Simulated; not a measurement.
**Stability checks on a candidate for ZrH**

The cell was found from a structure generator's guess, not taken from experiment.

Level of theory: DFT PBE, scalar-relativistic, plane waves, PAW. The final run on the 4-atom cell used 420 eV, a Γ-centred 18×18×10 mesh, 0.10 eV smearing and no spin polarisation.

```
CELL_PARAMETERS angstrom
3.06938 -1.52073 0.00000
3.06938 1.52073 0.00000
-2.97793 0.00000 5.23911
ATOMIC_POSITIONS crystal
Zr 0.00000 0.00000 0.50000
Zr 0.00000 0.00000 0.00000
H 0.59486 0.59486 0.79937
H 0.40514 0.40514 0.20063
```

Energies over the elements count from the elements' standard structures at the same level (H₂ as a molecule), with no fitted energy shifts.

Question: These tests were run: energy against the elements; phonons at Γ. What do they show?

Answer:

| test | result |
| --- | --- |
| energy against the elements | −0.36 eV/atom |
| phonons at Γ | lowest optical mode 116 cm⁻¹ |

It fails none of these tests. Whether a mixture of other phases lies lower isn't tested here. Phonons away from Γ weren't computed.

With hydrogen, zero-point motion can shift formation energies by some tens of meV/atom. The run for the phonons used an 18×18×10 k mesh and Fermi–Dirac smearing of 0.15 eV.

Wall-clock times, where recorded: PBE single point (2 runs, 4 atoms), 1.6 to 7.3 s each; PBE cell relaxation (4 atoms), 2.4 min; PBE phonon run, 17 min. They ran on one thread of Arm Neoverse V2. Each time covers all that its run computed. The hosts were shared, so the times are rough. The program was a development build.
